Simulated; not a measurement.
Method: DFT PBE, scalar-relativistic, plane waves, PAW. Settings: cutoff 420 eV, Γ-centred meshes spaced at most about 0.3 Å⁻¹, and about 0.25 Å⁻¹ or finer for metals (2π included), Gaussian smearing. No spin polarisation.

These are static total energies at zero pressure.

Two relaxed structures of WS₃:

A.

```xyz
8
Lattice="3.0350 0.0000 0.0000 0.0000 7.7988 0.0000 0.0000 0.0000 10.4830" Properties=species:S:1:pos:R:3 pbc="T T T"
W     0.0000    3.8994    2.5328
W     1.5175    0.0000    7.9502
S     0.0000    1.6694    7.2649
S     0.0000    6.1295    7.2649
S     1.5175    5.5688    3.2181
S     1.5175    2.2300    3.2181
S     0.0000    3.8994    0.3722
S     1.5175    0.0000   10.1108
```

B.

```xyz
4
Lattice="2.3310 -4.6151 0.0000 2.3310 4.6151 0.0000 0.0000 0.0000 3.3283" Properties=species:S:1:pos:R:3 pbc="T T T"
W     2.3310    0.0000    0.0000
S     2.3310   -1.7713    1.6642
S     2.3310    1.7713    1.6642
S     0.0000    0.0000    0.0000
```

**Question.** Which is lower in energy, and by how much?

**Answer.** A is lower, by 168 meV/atom. A has space group Pmmn (No. 59), 31.0 Å³/atom and a gap of 0.92 eV on its mesh; B has space group Cmmm (No. 65), 17.9 Å³/atom and no gap. Counting S atoms around W (those within 1.25 times the shortest such distance or 1.15 times the sum of covalent radii; a plus sign parts nearer from farther groups), A has W 1+4 and B has W 6. In A, around W lie 1 S at 2.16 Å and 4 S at 2.36 Å; S on a site of symmetry m is surrounded by 2 W at 2.36 Å; around S on a site of symmetry mm2 lies 1 W at 2.16 Å. In B, W is surrounded by 6 S at 2.33–2.43 Å; around S on a site of symmetry m2m lie 2 W at 2.43 Å and 2 S at 2.57 Å; S on a site of symmetry mmm is surrounded by 2 W at 2.33 Å. Both come from invented guesses. The lowest form computed isn't among them: it has space group P6_3 (No. 173), 31.1 Å³/atom and lies 12 meV/atom below the best shown.

No dispersion correction is applied, so the spacing and binding between layers, chains or molecules are poorly described (Pmmn), and this can change margins and order among such cells. Spin–orbit coupling, which can matter for W, is left out. Kohn–Sham gaps at this level usually fall short of measured ones. The zero gap of Cmmm may come from the functional, which often closes small gaps. Cells relaxed within their symmetry can be saddle points. Some structure types and database cells were kept out of the candidates from the start, so a known form may be missing.

The lower energy of A probably reflects a clean separation of charge. Each W carries one short terminal W=S bond and four bridging sulfides, and no S–S bond forms, so the formula balances as W(VI) with S²⁻. The 5d shell is then formally empty, and the gap probably separates S 3p from W 5d states.

In B, W gains a sixth sulfur neighbour but loses the terminal multiple bond. The S–S contacts of 2.57 Å are far too long for disulfide single bonds, which suggests weak, delocalised S–S interaction and incomplete charge transfer to sulfur, in keeping with the absence of a gap. B is much denser, so pressure should favour it, and dispersion would probably narrow the margin too.

Real WS₃ is usually amorphous and is generally described with disulfide groups and reduced tungsten. A has neither, probably because small, ordered cells from guessed starting structures sample such bonding poorly. Neither energy shows whether WS₃ resists decomposition into WS₂ and sulfur.
